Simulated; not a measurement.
The calculation used DFT PBE, scalar-relativistic, plane waves, PAW. Settings: cutoff 420 eV, Γ-centred meshes spaced at most about 0.3 Å⁻¹, and about 0.25 Å⁻¹ or finer for metals (2π included), Gaussian smearing. No spin polarisation.

These are static total energies at zero pressure.

Question: Order these relaxed structures of Cd4Sb2O by energy, lowest first, with the energy over the lowest of them.
A.

Space group R-3m:H (No. 166). a = 3.580 Å, b = 3.580 Å, c = 42.421 Å, α = 90.00°, β = 90.00°, γ = 120.00°
```
atom  site  symmetry       x       y       z
  Cd    6c        3m  0.6667  0.3333  0.1922
  Cd    6c        3m  0.6667  0.3333  0.0306
  Sb    6c        3m  0.3333  0.6667  0.2476
   O    3a       -3m  0.0000  0.0000  0.0000
```

B.

Space group I4/mmm (No. 139). a = 6.419 Å, b = 6.419 Å, c = 8.371 Å, α = 90.00°, β = 90.00°, γ = 90.00°
```json
{"atom": "Cd", "site": "8h", "symmetry": "m.2m", "x": "0.2492", "y": "0.7508", "z": "0.5000"}
{"atom": "Sb", "site": "4d", "symmetry": "-4m2", "x": "0.0000", "y": "0.5000", "z": "0.2500"}
{"atom": "O", "site": "2a", "symmetry": "4/mmm", "x": "0.0000", "y": "0.0000", "z": "0.0000"}
```

C.

Space group I4/mmm (No. 139). a = 4.626 Å, b = 4.626 Å, c = 16.021 Å, α = 90.00°, β = 90.00°, γ = 90.00°
```csv
atom,site,symmetry,x,y,z
Cd,4d,-4m2,0.5000,0.0000,0.2500
Cd,4c,mmm.,0.0000,0.5000,0.0000
Sb,4e,4mm,0.0000,0.0000,0.3643
O,2a,4/mmm,0.0000,0.0000,0.0000
```

D.

Space group P3m1 (No. 156). a = 3.326 Å, b = 3.326 Å, c = 16.625 Å, α = 90.00°, β = 90.00°, γ = 120.00°
| atom | site | symmetry | x | y | z |
| --- | --- | --- | --- | --- | --- |
| Cd | 1c | 3m. | 0.6667 | 0.3333 | 0.0887 |
| Cd | 1c | 3m. | 0.6667 | 0.3333 | 0.9116 |
| Cd | 1c | 3m. | 0.6667 | 0.3333 | 0.5875 |
| Cd | 1c | 3m. | 0.6667 | 0.3333 | 0.4127 |
| Sb | 1b | 3m. | 0.3333 | 0.6667 | 0.2406 |
| Sb | 1a | 3m. | 0.0000 | 0.0000 | 0.7580 |
| O | 1a | 3m. | 0.0000 | 0.0000 | 0.0000 |

Answer: C (0 meV/atom), A (16 meV/atom), D (50 meV/atom), B (69 meV/atom). Counting Cd or Sb atoms around O (for each partner element, those within 1.25 times its shortest distance or 1.15 times the sum of covalent radii, where it is the nearest in units of that sum or under 1.3): C has O 4; A has O 6; D has O 6; B has O 4. All come from invented guesses.

For metals, differences of a few meV/atom aren't resolved. Spin–orbit coupling, which can matter for Sb, is left out. Cells relaxed within their symmetry can be saddle points. Some structure types and database cells were kept out of the candidates from the start, so a known form may be missing.
